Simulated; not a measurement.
SnGe built on the zincblende prototype was relaxed with 5 functionals, cell and atoms free, the symmetry of the start kept (meshes: PBE 6×6×6, r2SCAN 6×6×6, PBEsol 6×6×6, LDA 6×6×6, HSE06 4×4×4). No spin polarisation and no zero-point or thermal motion; the cell was built from a prototype and may be hypothetical.

The PBEsol result:
```cif
data_structure
_symmetry_space_group_name_H-M 'F-43m'
_symmetry_Int_Tables_number 216
_cell_length_a 6.1203
_cell_length_b 6.1203
_cell_length_c 6.1203
_cell_angle_alpha 90.000
_cell_angle_beta 90.000
_cell_angle_gamma 90.000
_cell_volume 229.25
loop_
_atom_site_label
_atom_site_type_symbol
_atom_site_symmetry_multiplicity
_atom_site_Wyckoff_symbol
_atom_site_fract_x
_atom_site_fract_y
_atom_site_fract_z
_atom_site_occupancy
Sn1 Sn 4 a 0.00000 0.00000 0.00000 1
Ge1 Ge 4 d 0.25000 0.25000 0.75000 1
```

The symmetry is F-43m (No. 216, cubic); conventional cell a = 6.120 Å, 28.66 Å³ an atom. Around Sn lie 4 Ge at 2.65 Å; around Ge lie 4 Sn at 2.65 Å.

(1) What lattice does PBE give?

(2) What lattice does HSE06 give?

(3) Held at the r2SCAN cell, what mean stress do LDA and PBE find, and does its sign point to their own minimum?

The cell is metallic with PBE, PBEsol, LDA, and these meshes limit the relaxed cells of a metal. A gap that a hybrid shows on its coarser mesh alone may close between the points.

Answers

(1) a = 6.218 Å; the volume differs by +4.9 % from PBEsol's. Around Sn lie 4 Ge at 2.69 Å; around Ge lie 4 Sn at 2.69 Å.

(2) a = 6.153 Å; the volume differs by +1.6 % from PBEsol's. Around Sn lie 4 Ge at 2.66 Å; around Ge lie 4 Sn at 2.66 Å.

(3) Yes. LDA -1.89 GPa, and its relaxed volume is -3.4 % from r2SCAN's; PBE +2.07 GPa, and its relaxed volume is +4.3 % from r2SCAN's. Compression counts positive, so a positive stress asks for a larger cell.

No spin-orbit coupling is included; it can move band edges with weight on the heavy atoms by tenths of an eV.

The meshes of the hybrids are coarse, so their gaps aren't converged to the digits shown.

Wall time of the runs with 2 atoms in the input: LDA single point, 3.5 s; PBE band structure, 5.1 s; PBEsol relaxation, 7 s; PBE relaxation, 7.2 s; LDA relaxation, 7.5 s; r2SCAN relaxation, 20 s; HSE06 relaxation, 78 s. They ran on 2 threads (processor not recorded). Launch command: `dft run input.yaml --threads 2 --pin off --max-ram 2211MiB --backend cpu --events-out ev --progress --plain --runs-dir out`. The times give a sense of scale, and aren't a controlled comparison. The program was a development build.
